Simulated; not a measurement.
Method: DFT PBE, scalar-relativistic, plane waves, PAW. Settings: cutoff 420 eV, Γ-centred meshes spaced at most about 0.3 Å⁻¹, and about 0.25 Å⁻¹ or finer for metals (2π included), Gaussian smearing. No spin polarisation.

All energies are static (0 K, no zero-point motion).

Two forms of Mo₄N were relaxed alike.

A.

```
CELL_PARAMETERS angstrom
2.98208 1.72170 3.78380
-2.98208 1.72170 3.78380
0.00000 -3.44341 3.78380
ATOMIC_POSITIONS crystal
Mo 0.16259 0.60416 0.16259
Mo 0.13565 0.13565 0.13565
Mo 0.16259 0.16259 0.60416
Mo 0.60416 0.16259 0.16259
N 0.93502 0.93502 0.93502
```

B.

```
CELL_PARAMETERS angstrom
4.20945 0.00000 0.00000
0.00000 4.20945 0.00000
0.00000 0.00000 4.20945
ATOMIC_POSITIONS crystal
Mo 0.23605 0.23605 0.23605
Mo 0.76395 0.76395 0.23605
Mo 0.76395 0.23605 0.76395
Mo 0.23605 0.76395 0.76395
N 0.50000 0.50000 0.50000
```

Question: Which would you expect to be lower, and how large is the difference?

Answer: B is lower, by 1.31 eV/atom. A has space group R3m (No. 160), 23.3 Å³/atom and no gap on its mesh; B has space group P-43m (No. 215), 14.9 Å³/atom and no gap. Counting Mo atoms around N (those within 1.25 times the shortest such distance or 1.15 times the sum of covalent radii; a plus sign parts nearer from farther groups), A has N 3+1 and B has N 4. The denser one is the lower, and pressure would at first widen the difference. Even the lower one lies +0.36 eV/atom against the reference forms of the elements (uncorrected), so neither is stable at this level. Both come from invented guesses. The lowest form computed isn't among them: it has space group Pm-3m (No. 221), 13.9 Å³/atom and lies 0.40 eV/atom below the best shown.

Cells relaxed within their symmetry can be saddle points. Some candidate types were left out of the draw beforehand, so a known form may be missing.
